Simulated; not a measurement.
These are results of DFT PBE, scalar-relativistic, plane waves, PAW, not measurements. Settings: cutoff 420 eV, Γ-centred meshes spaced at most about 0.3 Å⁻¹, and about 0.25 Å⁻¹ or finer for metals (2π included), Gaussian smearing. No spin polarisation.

These are static total energies at zero pressure.

Two forms of Ir₂Ru₃ were relaxed alike.

A.

```
Ru Ir
1.0
     2.73383    0.00000    0.00000
    -1.36692    2.36757    0.00000
     0.00000    0.00000   21.74291
Ru Ir
6 4
Direct
  0.00000 0.00000 0.59876
  0.00000 0.00000 0.00000
  0.00000 0.00000 0.40124
  0.33333 0.66667 0.69622
  0.33333 0.66667 0.30378
  0.33333 0.66667 0.50000
  0.00000 0.00000 0.79622
  0.00000 0.00000 0.20378
  0.33333 0.66667 0.90062
  0.33333 0.66667 0.09938
```

B.

```
Ru Ir
1.0
     1.35512    0.78238   11.07641
    -1.35512    0.78238   11.07641
     0.00000   -1.56475   11.07641
Ru Ir
3 2
Direct
  0.89919 0.89919 0.89919
  0.50000 0.50000 0.50000
  0.10081 0.10081 0.10081
  0.29893 0.29893 0.29893
  0.70107 0.70107 0.70107
```

Problem. Which would you expect to be lower, and how large is the difference?

Solution. A is lower, by 46 meV/atom. A has Ru and Ir ordered on hcp sites, space group P-6m2 (No. 187), 14.1 Å³/atom and no gap on its mesh; B has Ru and Ir ordered on fcc sites, space group R-3m (No. 166), 14.1 Å³/atom and no gap. Counting all near atoms (those within 1.25 times the shortest distance at each site), A and B both have Ru 12, Ir 12. Both come from invented guesses. Shaken at random and relaxed again, A came back. The lowest form computed isn't among them: it has Ru and Ir ordered on hcp sites, space group P6_3/mmc (No. 194), 14.1 Å³/atom and lies 24 meV/atom below the best shown.

Spin–orbit coupling, which can matter for Ir, is left out. Cells without such a test can be saddle points. Some candidate types were left out of the draw beforehand, so a known form may be missing.
